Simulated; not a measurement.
**RaS (WC type): a single-point run**

Aim: a sound single-point run of RaS (WC type). The structure is shown as the input types it.

Computed with an electronic-structure code (DFT r2SCAN, scalar-relativistic, plane waves, PAW, unless a step's input says otherwise).

2 further runs of the same task are left out: 1 that didn't finish, 1 set aside as unsound or not needed.

### Step 1. The starting structure

The structure is hexagonal, space group P-6m2 (No. 187). Conventional cell: a = 4.485 Å, b = 4.485 Å, c = 4.092 Å, α = 90.00°, β = 90.00°, γ = 120.00°. Ra (site symmetry -6m2) is surrounded by 6 S at 3.30 Å. S (site symmetry -6m2) is surrounded by 6 Ra at 3.30 Å.

Coordinates:

```
CELL_PARAMETERS angstrom
4.48476 0.00000 0.00000
-2.24238 3.88391 0.00000
0.00000 0.00000 4.09192
ATOMIC_POSITIONS crystal
Ra 0.00000 0.00000 0.00000
S 0.66667 0.33333 0.50000
```

### Step 2. Running it

The input, input.yaml:

```yaml
crystal:
  lattice:
    - [4.484756323588, 0.0, 0.0]
    - [-2.242378161794, 3.88391290601, 0.0]
    - [0.0, 0.0, 4.0919199607]
  atoms:
    - { symbol: Ra, position: [-3.700743415525e-17, 0.0, 0.0] }
    - { symbol: S, position: [0.6666666666667, 0.3333333333333, 0.5] }
basis:
  ecutwfc: 600
  ecutrho_ratio: 5
kpoints:
  mp_grid: { grid: [6, 6, 6] }
hamiltonian:
  xc: r2scan
scf:
  occupations: { method: gaussian, width: 0.05 }
  convergence: { dr2_threshold: 1.0e-20 }
  max_iter: 100
output:
  forces: true
  stress: true
```

Run with:

```console
$ dft run input.yaml --threads 2 --pin off --max-ram 3072MiB --backend cpu --events-out ev --progress --plain --runs-dir out
```

Log (excerpt; [...] marks lines left out):

```text
Warning: RAYON_NUM_THREADS=2 ignored (pool sized by the plan → 2); use --threads N
[...]
Pseudopotentials: kind: paw
Pseudopotential: Ra, paw, valence charge 20, recommended cutoff 540 eV (normal), Ra.paw
Pseudopotential: S, paw, valence charge 6, recommended cutoff 500 eV (meta_gga), S.paw
Functional definition: r2SCAN
[...]
Crystal: 2 atoms, lattice volume = 71.275 Å³
Basis set: ecut = 600 eV, 2363 PW (Γ), exchange–correlation on 180×180×160 points (64 copies of the dense FFT grid, shifted against one another)
Bands: 17, of which v1, the nominal top of the filled ones, is band 13 counted from 1 (12 counted from 0)
Symmetry: 12 space group operations
Space group: P-6m2 (ITA 187), of the structure as read, at distance tolerance 4.1e-5 Å
k-points: 28 of 216 (time reversal used)
[...]
SCF iter   1: F=—  HF=-16277.494862 eV  |F-HF|=—  |Δ(HF+E_count)|=         —  Δρ=2.32e-2  dr2=6.00e-1  dr2_τ=3.65e-3  ethr=2.30e-3  ⟨swp⟩=1.0  Hψ=3875  notcnv=0
[...]
SCF iter  15: F=-16277.527366 eV  HF=-16277.527366 eV  |F-HF|=7.28e-12  |Δ(HF+E_count)|=  3.64e-12  Δρ=2.71e-12  dr2=6.47e-21  dr2_τ=7.35e-22  ethr=1.00e-12  ⟨swp⟩=1.0  Hψ=588  notcnv=0
[...]
SCF converged after 15 iterations
Free energy (F): -16277.527366 eV
[...]
E sigma→0 (E₀):  -16277.527366 eV
Fermi energy:    8.566299 eV
[...]
--- Forces (eV/Å), atoms counted from 1 ---
  atom   1  Ra     0.00000000    -0.00000000    -0.00000000
  atom   2  S      0.00000000     0.00000000     0.00000000
[...]
--- Stress (GPa, compression-positive) ---
       -0.006066       0.000000      -0.000000
        0.000000      -0.006066      -0.000000
       -0.000000      -0.000000      -0.028661
  P = ⅓ Tr σ = -0.0136 GPa (-0.136 kbar)
```

Wall time 22 s (2 threads of Arm Neoverse N1, shared host); peak memory 0.74 GiB.

### Step 3. Can this be trusted?

This run ends as converged. That alone doesn't make the input a sound one.

In the input, scf.convergence.dr2_threshold is 1.0e-20. The risk: threshold needlessly tight. Once met, so tight a threshold does no harm; it costs cycles.

To check: delete scf.convergence.dr2_threshold (the default then holds).

### Step 4. A check with that setting changed

Besides the cure, the input differs in scf.max_iter, kpoints.band_path, scf.n_extra_bands, output requests.

The input, input.yaml:

```yaml
crystal:
  lattice:
    - [4.4847563236, 0.0, 0.0]
    - [-2.2423781618, 3.883912906, 0.0]
    - [0.0, 0.0, 4.0919199607]
  atoms:
    - { symbol: Ra, position: [0.0, 0.0, 0.0] }
    - { symbol: S, position: [0.6666666667, 0.3333333333, 0.5] }
basis:
  ecutwfc: 600
  ecutrho_ratio: 5
kpoints:
  mp_grid: { grid: [6, 6, 6] }
  band_path:
    path:
      - [[0.0, 0.0, 0.0], [0.5, 0.0, 0.0], [0.33333333, 0.33333333, 0.0], [0.0, 0.0, 0.0], [0.0, 0.0, 0.5], [0.5, 0.0, 0.5], [0.33333333, 0.33333333, 0.5], [0.0, 0.0, 0.5]]
      - [[0.5, 0.0, 0.5], [0.5, 0.0, 0.0]]
      - [[0.33333333, 0.33333333, 0.5], [0.33333333, 0.33333333, 0.0]]
    npoints: 14
hamiltonian:
  xc: r2scan
scf:
  occupations: { method: gaussian, width: 0.05 }
  n_extra_bands: 11
output:
  forces: true
  stress: true
  eigenvalues: true
  populations: true
  dos: { projected: true, de: 0.02, nscf_kmesh: { grid: [9, 9, 9] } }
  bader: true
  write_density: true
  write_potential: true
  elf: true
  volumetric_format: npy
```

Run with:

```console
$ dft run input.yaml --threads 2 --pin off --max-ram 3072MiB --backend cpu --events-out ev --progress --plain --runs-dir out
```

The main lines of its log:

```text
[...]
Basis set: ecut = 600 eV, 2363 PW (Γ), exchange–correlation on 180×180×160 points (64 copies of the dense FFT grid, shifted against one another)
[...]
k-points: 28 of 216 (time reversal used)
[...]
SCF iter   1: F=—  HF=-16277.494851 eV  |F-HF|=—  |Δ(HF+E_count)|=         —  Δρ=2.32e-2  dr2=6.00e-1  dr2_τ=3.65e-3  ethr=2.29e-3  ⟨swp⟩=1.6  Hψ=5297  notcnv=0
preconditioner: auto → Resta (q_TF=auto, 2.306 Å⁻¹)  ε∞=2.3  [insulator: Δε(μ)=2.147 eV  Ē_g=14.552 eV  σ=0.050 eV  W_gap=1.00  n_scr=20 (ndim 8)  ℏωp=16.5 eV  f_vac=0.000  D(μ)=0.00/eV (n_scr^D=0)  ε∞_Penn≈2.3]
SCF iter   2: F=—  HF=-16277.505658 eV  |F-HF|=—  |Δ(HF+E_count)|=   1.08e-2  Δρ=1.26e-2  dr2=1.84e-1  dr2_τ=2.33e-3  ethr=2.29e-3  ⟨swp⟩=3.8  Hψ=1326  notcnv=0  defer=4
[...]
SCF iter   6: F=—  HF=-16277.527365 eV  |F-HF|=—  |Δ(HF+E_count)|=   2.22e-5  Δρ=1.86e-5  dr2=1.87e-7  dr2_τ=1.57e-8  ethr=8.52e-8  ⟨swp⟩=2.0  Hψ=882  notcnv=0  defer=19
SCF iter   7: F=-16277.527366 eV  HF=-16277.527366 eV  |F-HF|=2.30e-9  |Δ(HF+E_count)|=   3.90e-7  Δρ=2.63e-6  dr2=6.65e-9  dr2_τ=2.78e-10  ethr=3.85e-10  ⟨swp⟩=13.4  Hψ=5179  notcnv=0
[...]
SCF converged after 7 iterations
Free energy (F): -16277.527366 eV
[...]
E sigma→0 (E₀):  -16277.527366 eV
Fermi energy:    8.566338 eV
[...]
  P = ⅓ Tr σ = -0.0136 GPa (-0.136 kbar)
[...]
```

Wall time 62 s (2 threads of Arm Neoverse N1, shared host); peak memory 0.77 GiB.

Density in a lattice plane of the grid's cell (edges 4.48 and 4.09 Å, at 0.000 of the third edge), which holds Ra.

Ten even steps from ' ' (0.02 e/Å³) to '@' (41.22 e/Å³):
```
::::::..                                  ..::::
..::..                                      ..::
                                                
                                                
                                                
                                                
                                                
                                                
                                                
                                                
                                                
                                                
                                                
                                                
                                                
..::..                                      ..::
::::::..                                  ..::::
@@--::..                                  ..::--
```
Columns run along the first of these edges and rows up along the second, over one cell in 24 and 18 even steps from the bottom left corner. Atoms in the plane (fractional): Ra at (1.00, 0.00).

ELF in the same plane.

Ten even steps from '0' (0.00) to '9' (0.77):
```
001589973100000137998510
225789852000000025898752
678898631011211013689887
999986311124442111368999
998753111356765311135789
765311113578887531112356
221000135789998753100012
000001357899999875310000
000001367999999976310000
000001357899999875310000
221000135789998753100012
765311113578887531112356
998753111356765311135789
999986311124442111368999
678898631011211013689887
225789852000000025898752
001589973100000137998510
000479974100000147997400
```
Columns run along the first of these edges and rows up along the second, over one cell in 24 and 18 even steps from the bottom left corner. Atoms in the plane (fractional): Ra at (1.00, 0.00).

Both are smooth fields of the valence electrons: close to the nuclei they are not physical.

Maxima of ELF outside the ion cores: 0.87 in the shell around S, 0.9 Å from S; 0.77 beside Ra, off the lines to its neighbours, 1.2 Å from Ra.

```tsv
run	ending	energy change	pressure (GPa)	gap (eV)	force (eV/Å)	cycles	time
first try	converged	0.0 meV/atom	0.0	2.44	0.00	15	22 s
second try	converged	0	0.0	2.44	0.00	7	62 s
```

### Step 5. Outcome

| quantity | value |
| --- | --- |
| first try | converged, 15 SCF cycles |
| setting under test | dr2_threshold 1.0e-20 |
| second try | converged, 7 SCF cycles |
| energy (zero set by the potentials) | -16277.5274 eV |
| pressure | -0.01 GPa |
| gap on the mesh | 2.44 eV |
| largest force | 0.000 eV/Å |

What this shows: Both runs end at the same energy: the doubtful setting did not spoil the result here, but it cost 15 cycles against 7. The gap of the reference lacks spin-orbit coupling, though the cell holds Ra.

These are semilocal Kohn-Sham gaps, which aren't the measured quantity. Such gaps usually fall short of the measured ones.
